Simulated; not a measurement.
Level of theory: DFT PBE, scalar-relativistic, plane waves, PAW. Settings: cutoff 420 eV, Γ-centred meshes spaced at most about 0.3 Å⁻¹, and about 0.25 Å⁻¹ or finer for metals (2π included), Gaussian smearing. Spin is collinear.

Temperature and zero-point effects are left out.

Question: Which of these relaxed structures of Ni₃Pt₂ is the lowest in energy?
A. (parallel moments up to 0.8 μB) Space group R-3m (No. 166), trigonal, a = 2.687 Å, c = 31.527 Å. Ni on a site of symmetry 3m is surrounded by 3 Ni at 2.46 Å, 3 Pt at 2.66 Å and 6 Ni at 2.69 Å; around Ni on a site of symmetry -3m lie 6 Pt at 2.65 Å and 6 Ni at 2.69 Å; Pt has 6 Ni at 2.65–2.66 Å and 6 Pt at 2.69 Å.
B. (parallel moments up to 0.8 μB) Space group P-3m1 (No. 164), trigonal, a = 2.677 Å, c = 21.304 Å. Ni on its first site is surrounded by 3 Ni at 2.45 Å, 3 Pt at 2.66 Å and 6 Ni at 2.68 Å; around Ni on its second site lie 3 Ni at 2.46 Å, 3 Pt at 2.65 Å and 6 Ni at 2.68 Å; Ni on its third site has 6 Ni at 2.46–2.47 Å and 6 Ni at 2.68 Å; Pt on its first site is surrounded by 3 Ni at 2.66 Å, 6 Pt at 2.68 Å and 3 Pt at 2.95 Å; 1 more site not described.

Answer: A. The other, B, lies 80 meV/atom higher. Counting all near atoms (those within 1.25 times the shortest distance at each site; a plus sign parts nearer from farther groups): A has Ni 12, Pt 12; B has Ni 12, Pt 9+3. Both come from invented guesses. The lowest form computed isn't among them: it has Ni and Pt ordered on fcc sites, space group C2/m (No. 12), 13.0 Å³/atom and lies 53 meV/atom below the best shown.

Spin–orbit coupling, which can matter for Pt, is left out. Another magnetic order may lie lower. Cells relaxed within their symmetry can be saddle points. Some types were kept out of the candidates beforehand, so the set may lack a known form.
